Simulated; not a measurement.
La2O, before and after

The guess for La2O was made by a generator: random cell by space group and Wyckoff sites (P3m1, No. 156). Its size is a rough estimate.

start.cif

```cif
data_structure
_symmetry_space_group_name_H-M 'P3m1'
_symmetry_Int_Tables_number 156
_cell_length_a 4.9547
_cell_length_b 4.9547
_cell_length_c 4.0733
_cell_angle_alpha 90.000
_cell_angle_beta 90.000
_cell_angle_gamma 120.000
_cell_volume 86.60
loop_
_atom_site_label
_atom_site_type_symbol
_atom_site_symmetry_multiplicity
_atom_site_Wyckoff_symbol
_atom_site_fract_x
_atom_site_fract_y
_atom_site_fract_z
_atom_site_occupancy
La1 La 1 a 0.00000 0.00000 0.22358 1
La2 La 1 c 0.66667 0.33333 0.51886 1
O1 O 1 a 0.00000 0.00000 0.71412 1
```

All numbers below come from DFT PBE, scalar-relativistic, plane waves, PAW. Cutoff 420 eV, Gaussian smearing, Γ-centred meshes. Cell and atoms relax first on a coarse mesh, the cell is then made exact in the group found at 0.06 to 0.08 Å, and last on a converged mesh; the steps can't lower the symmetry of their start. No spin polarisation.

end.cif

```cif
data_structure
_symmetry_space_group_name_H-M 'P-6m2'
_symmetry_Int_Tables_number 187
_cell_length_a 4.0644
_cell_length_b 4.0644
_cell_length_c 5.7652
_cell_angle_alpha 90.000
_cell_angle_beta 90.000
_cell_angle_gamma 120.000
_cell_volume 82.48
loop_
_atom_site_label
_atom_site_type_symbol
_atom_site_symmetry_multiplicity
_atom_site_Wyckoff_symbol
_atom_site_fract_x
_atom_site_fract_y
_atom_site_fract_z
_atom_site_occupancy
La1 La 1 e 0.66667 0.33333 0.00000 1
La2 La 1 d 0.33333 0.66667 0.50000 1
O1 O 1 f 0.66667 0.33333 0.50000 1
```

The symmetry goes from P3m1 (No. 156) to P-6m2 (No. 187). The volume per atom shrinks by 4.8 %, from 28.9 to 27.5 Å³. The shortest distance goes from 2.00 Å (La–O) to 2.35 Å (La–O). The end is written in a standard setting, so origin, axes and order of atoms can differ from the start's.

* Volume per atom: 27.49 Å³
* Density: 5.92 g/cm³
* Formation energy: −1.80 eV/atom
* Gap on the 12×12×6 mesh of the 3-atom cell: 0 eV (a metal)

Energies over the elements count from the elements' standard structures at the same level (O₂ as a molecule), with no fitted energy shifts.

The last run used Gaussian smearing of 0.10 eV. Symmetry constrained the relaxation, so the result can be a saddle point. Another cell of the same search, in P4/mmm, lies 49 meV/atom lower, so this cell isn't the stable form at this level.

Time and hardware: 3 of the runs behind this (PBE cell relaxation; inputs of 3 atoms) took 31 to 36 s of wall time each, on one thread of Intel Xeon 6975P-C (Granite Rapids). Launch command: `dft run input.yaml --threads 1 --pin off --max-ram 2560MiB --backend cpu --events-out ev --progress --plain --runs-dir out`. The hosts were shared, so the times are rough. The program was a development build.
